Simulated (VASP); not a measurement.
Set up this calculation in VASP 6.6.1, as the native input.

- Task: single point
- Functional: PBE
- Potentials or basis: VASP PAW PBE potentials, release 64 (O, Cu)
- Cutoff: 520 eV
- k mesh: 8 × 8 × 8
- Occupations: fermi-dirac, width 0.02 eV
- Spin: no spin polarisation
- Dipole correction: no
- Further INCAR settings: ALGO = Normal; EDIFF = 1e-06; NBANDS = 21

The structure of Cu2O lies in POSCAR:

```
Cu2O
1.0
    0.0000000000      2.5376255680      2.5597381004
    2.5376255680      0.0000000000      2.5597381004
    2.5376255680      2.5376255680      0.0000000000
O Cu
1 2
Direct
    0.0000000000      0.0000000000      0.0000000000
    0.2500000000      0.2500000000      0.2500000000
    0.7500000000      0.7500000000      0.7500000000
```

The cell was built by a generator and needn't be a form met in nature.

The cell isn't the ideal one: epitaxial_xy strain -0.3%.

One way to write it, as run:

INCAR

```
SYSTEM = Cu2O
PREC = Accurate
ENCUT = 520
EDIFF = 1E-6
ISMEAR = -1
SIGMA = 0.02
LREAL = .FALSE.
LASPH = .TRUE.
NELM = 100
ALGO = Normal
ISIF = 2
LWAVE = .FALSE.
LCHARG = .TRUE.
GGA = PE
LELF = .TRUE.
LVHAR = .TRUE.
NBANDS = 21
```

KPOINTS

```
regular mesh
0
G
  8 8 8
  0 0 0
```

Potentials or basis: VASP PAW PBE potentials, release 64 (O, Cu).

Run with:

```bash
$ cat potpaw_PBE.64/O/POTCAR potpaw_PBE.64/Cu/POTCAR > POTCAR
$ mpirun -np 1 vasp_std > vasp.out
```

It gave:

```json
{"Pressure": "6.5 GPa", "Band gap on the k mesh": "none (metal or under the smearing width)"}
```

Caveat: the run has no spin polarisation; semilocal functionals often make such compounds metallic where correlation or magnetic order opens a gap, which also shifts bond lengths.

It took 29 s on 1 thread of Intel(R) Xeon(R) Platinum 8559C (Emerald Rapids), with other jobs on the host, peak memory 0.17 GiB.
